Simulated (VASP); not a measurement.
## From an unnamed-code input to VASP: SnS$_{2}$ (distorted 1T (CdI2) bulk)

Unnamed-code input

```yaml
crystal:
  lattice:
    - [3.7508, -0.0041, 0.0901]
    - [-1.879, 3.1193, -0.036]
    - [0.1467, 0.017, 5.88]
  atoms:
    - { symbol: Sn, position: [0.9935, 0.0275, 0.0185] }
    - { symbol: S, position: [0.289, 0.6137, 0.2725] }
    - { symbol: S, position: [0.682, 0.3585, 0.7434] }
kpoints:
  mp_grid: { grid: [6, 6, 4] }
hamiltonian:
  xc: pbesol
scf:
  occupations: { method: fermi_dirac, width: 0.02 }
  n_extra_bands: 4
output:
  forces: true
  stress: true
  eigenvalues: true
```

Task: Write VASP inputs for this cell and level of theory.

Result: 

INCAR

```
LASPH = .TRUE.
NELM = 120
ISIF = 2
NSW = 0
ISMEAR = -1
LCHARG = .FALSE.
SIGMA = 0.02
EDIFF = 1E-7
LREAL = .FALSE.
IBRION = -1
ENCUT = 520
LWAVE = .FALSE.
NBANDS = 20
GGA = PS
PREC = Accurate
```

KPOINTS

```
KPOINTS created by Atomic Simulation Environment
0
Gamma
6 6 4
0 0 0
```

POSCAR

```
Sn S
 1.0000000000000000
     3.7507999999999999   -0.0041000000000000    0.0901000000000000
    -1.8790000000000000    3.1193000000000000   -0.0360000000000000
     0.1467000000000000    0.0170000000000000    5.8799999999999999
 Sn  S
   1   2
Cartesian
  3.6774612499999999  0.0820219000000000  0.1973043500000000
 -0.0291853500000001  1.9177620100000001  1.6062457000000001
  1.9934808800000003  1.1281106500000000  4.4197341999999997
```

VASP ran with the recommended PBE PAW datasets (26 valence electrons in the cell). Other inputs would serve too.

```csv
,unnamed code,VASP
gap between bands v and c on the k mesh,0.94 eV,0.94 eV
least direct gap on the k mesh,1.39 eV,1.39 eV
pressure,-2.2 GPa,-2.2 GPa
largest force,1.94 eV/Å,1.93 eV/Å
```

Each program uses its own PAW datasets. VASP's cell holds 26 valence electrons and the unnamed code's 26. The unnamed code's stress includes a Pulay correction; VASP's doesn't.

Timing: the PBEsol single point behind this (3 atoms in its input) took 86 s (wall time) on one MPI rank of Intel Xeon Platinum 8488C. The command was `mpirun -np 1 vasp_std`. The host was shared with other jobs, which can slow a run.
